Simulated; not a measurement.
Method: DFT PBE, scalar-relativistic, plane waves, PAW. Settings: cutoff 420 eV, Γ-centred meshes spaced at most about 0.3 Å⁻¹, and about 0.25 Å⁻¹ or finer for metals (2π included), Gaussian smearing. No spin polarisation.

All energies are static (0 K, no zero-point motion).

Question: Order these relaxed structures of ZrNb₂N₄ by energy, lowest first, with the energy over the lowest of them.
A.

Space group Cmmm (No. 65). a = 4.222 Å, b = 10.864 Å, c = 3.772 Å, α = 90.00°, β = 90.00°, γ = 90.00°
```csv
atom,site,symmetry,x,y,z
Zr,2a,mmm,0.0000,0.0000,0.0000
Nb,4j,m2m,0.5000,0.1625,0.5000
N,4j,m2m,0.5000,0.3588,0.5000
N,4i,m2m,0.5000,0.1123,0.0000
```

B.

Space group C2/m (No. 12). a = 11.620 Å, b = 3.142 Å, c = 5.325 Å, α = 90.00°, β = 116.43°, γ = 90.00°
```tsv
atom	site	symmetry	x	y	z
Zr	2a	2/m	0.0000	0.0000	0.0000
Nb	4i	m	0.2178	0.5000	0.7184
N	4i	m	0.3656	0.5000	0.5472
N	4i	m	0.1405	0.5000	0.0010
```

C.

Space group Cmmm (No. 65). a = 6.216 Å, b = 8.566 Å, c = 3.178 Å, α = 90.00°, β = 90.00°, γ = 90.00°
| atom | site | symmetry | x | y | z |
| --- | --- | --- | --- | --- | --- |
| Zr | 2a | mmm | 0.0000 | 0.0000 | 0.0000 |
| Nb | 4f | ..2/m | 0.2500 | 0.7500 | 0.5000 |
| N | 4h | 2mm | 0.2385 | 0.0000 | 0.5000 |
| N | 4i | m2m | 0.5000 | 0.7543 | 0.0000 |

Answer: B (0 meV/atom), C (36 meV/atom), A (68 meV/atom). Counting N atoms around Nb and Zr (those within 1.25 times the shortest such distance or 1.15 times the sum of covalent radii, 1.27 where that leaves under three; a plus sign parts nearer from farther groups): B has Zr 6, Nb 3+3; C has Zr 6, Nb 6; A has Zr 8, Nb 5. All come from invented guesses. The lowest form computed isn't among them: it has space group P2/m (No. 10), 12.3 Å³/atom and lies 76 meV/atom below the best shown.

Cells relaxed within their symmetry can be saddle points. Some candidate types were left out of the draw beforehand, so a known form may be missing.
